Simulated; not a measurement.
System: ZnO (zinc blende type), 2 atoms in the cell.

```
Zn O
1.0
     0.00000    2.31000    2.31000
     2.31000    0.00000    2.31000
     2.31000    2.31000    0.00000
Zn O
1 1
Direct
  0.00000 0.00000 0.00000
  0.25000 0.25000 0.25000
```

These are results of r²SCAN, all-electron LAPW, point nucleus (development build), not measurements.

k-mesh 6×6×6 Γ-centred; Fermi–Dirac smearing of 0.02 eV; no spin polarisation.

Problem. How large is the gap on this mesh, is it direct, and where do the band edges lie (fractions of the reciprocal vectors of this cell)?

Solution. 1.08 eV, direct at (0.000, 0.000, 0.000).

Problem. List the levels near the gap at (0.000, 0.000, 0.000), (0.000, 0.000, 0.333), (0.000, 0.000, -0.500), (0.000, 0.167, 0.167), (0.000, 0.167, -0.500), in eV from the top of the valence band (v1 is the highest filled band, c1 the lowest empty one).

Solution. 
| k | v4 | v3 | v2 | v1 | c1 | c2 | c3 |
| --- | --- | --- | --- | --- | --- | --- | --- |
| (0.000, 0.000, 0.000) | -4.47 | 0.00 | 0.00 | 0.00 | 1.08 | 14.12 | 14.12 |
| (0.000, 0.000, 0.333) | -4.45 | -3.11 | -0.57 | -0.57 | 4.72 | 9.67 | 14.04 |
| (0.000, 0.000, -0.500) | -4.39 | -4.15 | -0.77 | -0.77 | 5.97 | 8.41 | 13.74 |
| (0.000, 0.167, 0.167) | -4.44 | -1.27 | -0.49 | -0.49 | 3.04 | 12.27 | 14.12 |
| (0.000, 0.167, -0.500) | -4.35 | -3.96 | -1.42 | -1.09 | 6.64 | 8.60 | 12.12 |

This cubic structure is a model: it isn't the usual form of the substance at ambient conditions, and such phases are metastable or hypothetical. The k-mesh is modest, so these values aren't fully converged in k. Semilocal functionals give gaps that mostly lie well below measured ones.
